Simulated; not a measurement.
Structures of Sr₂Br: which is lowest?

Plane-wave DFT with scalar-relativistic PAW potentials, cutoff 420 eV, Γ-centred meshes chosen by cell and gap, Gaussian smearing with energies taken to zero width. Every cell was relaxed (cell and atoms) in a run of its own, within the symmetry of its start. Functional: PBE.

Relaxed structures (starts from databases or built by putting these elements on another compound's sites):
A. P4/mmm, 3 atoms in the computed cell, a = 5.766 Å, c = 3.998 Å; sites (symmetry × multiplicity) Sr mmm. × 2, Br 4/mmm × 1; start: built
B. Pmmn, 6 atoms in the computed cell, a = 4.093 Å, b = 7.697 Å, c = 8.162 Å; sites (symmetry × multiplicity) Sr m.. × 4, Br mm2 × 2; start: built

Q: Rank them by energy. Could pressure change the order?

A:
| structure | group | E − E(lowest) (meV/atom) | V (Å³/atom) | gap on mesh (eV) |
| --- | --- | --- | --- | --- |
| B | Pmmn | 0.0 | 42.85 | 0.00 |
| A | P4/mmm | 218 | 44.30 | 0.00 |

B is lowest, 218 meV/atom under A. The lowest is also the densest of these, so pressure wouldn't bring one of the others in at first order. Other structures may lie lower than all of these, and vibrations aren't counted.

Spin polarisation was left out, and a magnetic state may lie lower.

Timing: of two timed runs behind this (PBE cell relaxation; inputs of 3 to 6 atoms), the shorter took 62 s of wall time and the longer 4.5 min, on one thread of Arm Neoverse V2. Launch command: `dft run input.yaml --threads 1 --pin off --max-ram 2560MiB --backend cpu --events-out ev --progress --plain --runs-dir out`. The hosts were shared, so the times are rough. The program was a development build.
